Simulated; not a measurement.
Method: DFT PBE, scalar-relativistic, plane waves, PAW. Several structures of Be₃H₂ were relaxed, and the powder pattern of one of them was computed from 10° to 70° in 2θ (λ = 1.5406 Å; lines under 1 % are left out).

Cu Kα1 powder pattern (kinematic, no thermal factors).
2θ (°) (relative intensity): 11.93 (100), 23.99 (35), 36.32 (17), 47.31 (72), 49.11 (21), 52.17 (65), 59.65 (47), 62.59 (2)

Question: Which structure gives it?
1.

```
Be H
1.0
     4.35671    0.00000    0.00000
     0.00000    4.35671    0.00000
     0.00000    0.00000    3.36719
Be H
6 4
Direct
  0.00000 0.00000 0.00000
  0.50000 0.50000 0.00000
  0.32140 0.82140 0.50000
  0.17860 0.32140 0.50000
  0.67860 0.17860 0.50000
  0.82140 0.67860 0.50000
  0.32750 0.82750 0.00000
  0.17250 0.32750 0.00000
  0.67250 0.17250 0.00000
  0.82750 0.67250 0.00000
```

2.

```
Be H
1.0
     3.70981    0.00000    0.00000
    -1.85490    3.21279    0.00000
     0.00000    0.00000    3.59979
Be H
3 2
Direct
  0.33142 0.33142 0.00000
  0.66858 0.00000 0.00000
  0.00000 0.66858 0.00000
  0.33333 0.66667 0.25744
  0.66667 0.33333 0.74256
```

3.

```
Be H
1.0
     2.29512    0.00000    0.00000
    -1.14756    1.98763    0.00000
     0.00000    0.00000    7.41417
Be H
3 2
Cartesian
  0.0000 0.0000 0.0000
  1.1476 0.6625 1.8530
  0.0000 1.3251 5.5612
  1.1476 0.6625 4.6680
  0.0000 1.3251 2.7461
```

Answer: 3. Its strongest line, at 2θ = 11.93°, has d = λ/(2 sin θ) = 7.414 Å and is the (0 0 1) reflection of the conventional P-3m1 cell with a = 2.295 Å, c = 7.414 Å. The others have their strongest lines at 49.8° (1); 24.7° (2).

The cells needn't be stable.
